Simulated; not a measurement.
Method: DFT PBE, scalar-relativistic, plane waves, PAW. Cutoff 420 eV, Γ-centred meshes of about 0.25 Å⁻¹ or finer for metals and 0.3 Å⁻¹ for insulators (2π included), Gaussian smearing. Collinear spin where magnetic atoms keep a moment.

A search over trial structures of Ga2MoO4 gave this relaxed cell. It has no moments.

```xyz
7
Lattice="3.0582 0.0000 0.0000 -1.5291 2.6485 0.0000 0.0000 0.0000 11.2755" Properties=species:S:1:pos:R:3 pbc="T T T"
Ga    1.5291    0.8828    2.4286
Ga    0.0000    1.7657    8.8469
Mo    0.0000    0.0000    5.6378
O     0.0000    1.7657    6.9536
O     1.5291    0.8828    4.3219
O     0.0000    1.7657    1.7713
O     1.5291    0.8828    9.5042
```

Task: Does it survive phonon and random-displacement tests?

Result: As far as tested, yes. The phonons at Γ show no imaginary mode. (Phonon run: 12×12×4 k mesh, Gaussian smearing of 0.10 eV.) After random moves of the atoms it relaxes back. Other q points weren't tested. The optical modes at Γ run from 49 to 585 cm⁻¹. Around Ga lie 4 O at 1.88–1.89 Å; around Mo lie 6 O at 2.20 Å; O on its first site is surrounded by 1 Ga at 1.89 Å and 3 Mo at 2.20 Å; around O on its second site lie 3 Ga at 1.88 Å.

No dispersion correction is applied, so the spacing and binding between layers, chains or molecules are poorly described. Phonons of metals hang on the k mesh and the smearing.

Wall times, where recorded: PBE phonon run, 4.6 min on 3 threads; PBE cell relaxation (7 atoms), 12 min on one thread. They ran on Intel Xeon Platinum 8259CL (Skylake/Cascade Lake). Launch command of the longer: `dft run input.yaml --threads 1 --pin off --max-ram 2560MiB --backend cpu --events-out ev --progress --plain --runs-dir out`. This isn't a like-for-like benchmark. The hosts were shared with other jobs. The program was a development build.
